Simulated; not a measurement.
Level of theory: DFT PBE, scalar-relativistic, plane waves, PAW. Cutoff 420 eV, Γ-centred meshes of about 0.25 Å⁻¹ or finer for metals and 0.3 Å⁻¹ for insulators (2π included), Gaussian smearing. No spin polarisation.

Structures of In3B2H3, relaxed with PBE:

#1.

```
In B H
1.0
     2.89154   -4.69543    0.00000
     2.89154    4.69543    0.00000
     0.00000    0.00000    4.86186
In B H
3 2 3
Direct
  0.83077 0.16923 0.50000
  0.16923 0.83077 0.50000
  0.50000 0.50000 0.00000
  0.13086 0.13086 0.00000
  0.86914 0.86914 0.00000
  0.32530 0.32530 0.50000
  0.67470 0.67470 0.50000
  0.50000 0.50000 0.50000
```

#2.

```
In B H
1.0
     6.24078    0.00000    0.00000
    -3.12039    5.40468    0.00000
     0.00000    0.00000    5.20883
In B H
3 2 3
Direct
  0.49494 0.50506 0.00000
  0.49494 0.98988 0.00000
  0.01012 0.50506 0.00000
  0.66667 0.33333 0.33702
  0.66667 0.33333 0.66298
  0.56725 0.43275 0.50000
  0.56725 0.13449 0.50000
  0.86551 0.43275 0.50000
```

#3.

```
In B H
1.0
     2.28168   -2.70802    0.00000
     2.28168    2.70802    0.00000
     0.00000    0.00000    9.33552
In B H
3 2 3
Direct
  0.00000 0.00000 0.75676
  0.00000 0.00000 0.24324
  0.50000 0.50000 0.00000
  0.67667 0.67667 0.50000
  0.32333 0.32333 0.50000
  0.50000 0.00000 0.50000
  0.00000 0.50000 0.50000
  0.00000 0.00000 0.50000
```

With PBE the energies per atom relative to #1 are: #2 −172 meV, #3 −208 meV.

Question: Does r2SCAN, as single points on these cells at 500 eV, keep the order?

Answer: The order stays #3 < #2 < #1.

```json
{"cell": "#1", "group": "Cmmm", "coarse PBE screen (meV/atom, to 10)": "0", "PBE, fine mesh (meV/atom)": "0", "r2SCAN at the PBE cell (meV/atom)": "0", "r2SCAN pressure (GPa)": "-1.2", "gap PBE (eV)": "0.00", "gap r2SCAN (eV)": "0.00"}
{"cell": "#2", "group": "P-6m2", "coarse PBE screen (meV/atom, to 10)": "-140", "PBE, fine mesh (meV/atom)": "-172", "r2SCAN at the PBE cell (meV/atom)": "-152", "r2SCAN pressure (GPa)": "-1.1", "gap PBE (eV)": "0.00", "gap r2SCAN (eV)": "0.00"}
{"cell": "#3", "group": "Cmmm", "coarse PBE screen (meV/atom, to 10)": "-110", "PBE, fine mesh (meV/atom)": "-208", "r2SCAN at the PBE cell (meV/atom)": "-184", "r2SCAN pressure (GPa)": "-1.6", "gap PBE (eV)": "0.00", "gap r2SCAN (eV)": "0.00"}
```

Energies count from #1, gaps are read on the mesh, and pressure is positive in compression.

Even the lowest cell shown lies +0.50 eV/atom against the elements' standard structures at this level. With hydrogen, zero-point motion can shift such differences by 10 meV/atom or more. #3 has imaginary phonons (to 1800i cm⁻¹), so it is a saddle point at this level. Other cells relaxed within their symmetry can be saddle points.

Wall time of the runs, where recorded: r2SCAN single point (3 runs, 8 atoms), 24 to 48 s each on one thread; PBE cell relaxation (3 runs, 8 atoms), 2.2 to 2.3 min each on one thread; PBE phonon run, 15 min on 3 threads. They ran on Intel Xeon at 2.7 GHz. Launch command of the longest: `dft run input.yaml --threads 3 --pin off --max-ram 7680MiB --backend cpu --events-out ev --progress --plain --runs-dir out`. The times give a sense of scale, and aren't a controlled comparison. The hosts were shared with other jobs. The program was a development build.
